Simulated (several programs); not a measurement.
## Many methods on one cell: HgF2 (fluorite)

Fluorite HgF2, relaxed with r2SCAN in the unnamed code, was computed with several methods. The symmetry is Fm-3m (No. 225, cubic); a = 5.547 Å in the conventional setting, 14.22 Å³ an atom. Hg is surrounded by 8 F at 2.40 Å; F is surrounded by 4 Hg at 2.40 Å. Spin-unpolarised throughout; all numbers are computed.

```cif
data_structure
_symmetry_space_group_name_H-M 'P 1'
_symmetry_Int_Tables_number 1
_cell_length_a 3.9221
_cell_length_b 3.9221
_cell_length_c 3.9221
_cell_angle_alpha 60.000
_cell_angle_beta 60.000
_cell_angle_gamma 60.000
_cell_volume 42.66
loop_
_atom_site_label
_atom_site_type_symbol
_atom_site_fract_x
_atom_site_fract_y
_atom_site_fract_z
_atom_site_occupancy
Hg1 Hg 0.00000 0.00000 0.00000 1
F1 F 0.25000 0.25000 0.25000 1
F2 F 0.75000 0.75000 0.75000 1
```

Gaps and times are for a single point on this cell; volume and bulk modulus come from each method's own relaxation or energy curve at fixed shape. Times are rough, from shared hosts (Arm Neoverse N1; Arm Neoverse V1). A star marks a curve whose lowest point is an end point. PM6 (MOPAC), PM7 (MOPAC), GFN1-xTB (tblite), GFN2-xTB (tblite) treat a cluster of cells at its zone centre, which samples few k points: where these miss a band edge, the gap comes out too large for that reason alone. Gaps from k meshes are read at a limited set of points (mesh, symmetry points, PBE's band edges), so each method's own least gap may be somewhat smaller. xTB and the PM methods were fitted mostly to molecules, and can miss a solid's gap by electronvolts. Minimal bases can be far off for gaps. Times of the plane-wave ladder aren't listed, since it ran on unlike processors and cards. GLLB-SC's gap includes the derivative discontinuity. d marks a direct gap, i an indirect one (no mark: not told apart), a dash a value that wasn't computed or didn't pass its checks.

```tsv
method	kind	gap (eV)	own volume (Å³/atom)	bulk modulus (GPa)	atoms computed	processor time
PBEsol	semilocal	–	14.16	–	3	–
light PBE (260 eV and a coarse mesh)	light plane-wave	0.96 d	–	–	3	0.82 s
PBE	semilocal	0.94 d	14.98	86	3	–
GFN1-xTB (tblite)	tight binding	0.87	–	–	cluster	–
LDA	semilocal	0.70 d	13.52	–	3	–
PM7 (MOPAC)	semi-empirical	7.09	–	–	cluster	–
PM6 (MOPAC)	semi-empirical	7.30	–	–	cluster	–
r2SCAN	semilocal	1.50 d	14.22	105	3	–
GFN2-xTB (tblite)	tight binding	3.52	–	–	cluster	–
PBE/single zeta (GPAW)	small basis	0.56 d	–	–	3	–
PBE/SZV (CP2K)	small basis	0.60 d	15.63*	92*	3	–
GLLB-SC (GPAW)	model potential	2.93	–	–	3	–
PBE+SOC	semilocal	0.53 d	–	–	3	–
PBE/DZVP (CP2K)	small basis	0.87 d	15.15	91	3	–
LC-ωPBE	hybrid	8.42 d	–	–	3	–
PBE0	hybrid	3.64 d	–	–	3	–
HSE06	hybrid	2.90 d	14.36	–	3	–
Hartree-Fock	exact exchange	12.76 d	–	–	3	–
DDH-PBE0	hybrid	3.76 d	–	–	3	–
HSE06+SOC	hybrid	2.48 d	–	–	3	–
```

Against HSE06 (2.90 eV) and with closed or daggered gaps left aside, the nearest gap at the points sampled is that of GLLB-SC (GPAW) (+0.03 eV) and the farthest that of Hartree-Fock (+9.86 eV). HSE06 is only a yardstick of convenience, and nearness to it can be luck.

Volumes against r2SCAN's: PBEsol -0.4 %, PBE +5.4 %, LDA -5.0 %, PBE/DZVP (CP2K) +6.6 %, HSE06 +1.0 %.

Only the rows marked +SOC include spin-orbit coupling.
